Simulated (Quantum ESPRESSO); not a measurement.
Runs of Quantum ESPRESSO 7.5 on CrN. It takes space group Pm-3m (No. 221, cubic). Conventional cell: a = 2.606 Å, b = 2.606 Å, c = 2.606 Å, α = 90.00°, β = 90.00°, γ = 90.00°. Cr (site symmetry m-3m) has 8 N at 2.26 Å as nearest neighbours. N (site symmetry m-3m) has 8 Cr at 2.26 Å as nearest neighbours. The cell comes from a database or a generator and needn't be the stable form of this composition.

| level | form of the LDA correlation | gap on the mesh (eV) | pressure (GPa) | moment (μB) |
| --- | --- | --- | --- | --- |
| PBE+U | - | none | 11.9 | 0.00 |
| PW91+U | - | none | 11.8 | 0.00 |
| RPBE+U | - | none | (a) | 0.00 |
| PBEsol+U | - | none | (b) | 0.00 |
| LDA+U | PW92 | none | -10.3 | 0.00 |

Alike in all rows: task single point; potentials or basis PseudoDojo 0.4.1 SR LDA stringent; spin collinear, antiferromagnetic start; Cr d U = 3 eV; cell as given; k mesh 4 × 4 × 4; cutoff (eV) 1633; smearing gaussian 0.05 eV; the mesh is coarse, so values aren't converged.

Question: Fill in the values left out.

Answer: (a) 18.4; (b) 0.4.

Caveats: all runs use coarse meshes; the potentials were made for another functional, which shifts forces and pressure (some runs).

A gap of «none» marks a metal or a gap under the smearing width.

Wall times with 4 atoms in the input: LDA+U single point, 27 s; RPBE+U single point, 29 s; PBEsol+U single point, 29 s; PW91+U single point, 30 s; PBE+U single point, 31 s. They ran on 2 MPI ranks of Arm Neoverse V2. Launch command: `OMP_NUM_THREADS=1 mpirun -n 2 pw.x -nk 2 -in pw.in > pw.out`. This isn't a like-for-like benchmark. The hosts were shared with other jobs, which can slow a run.
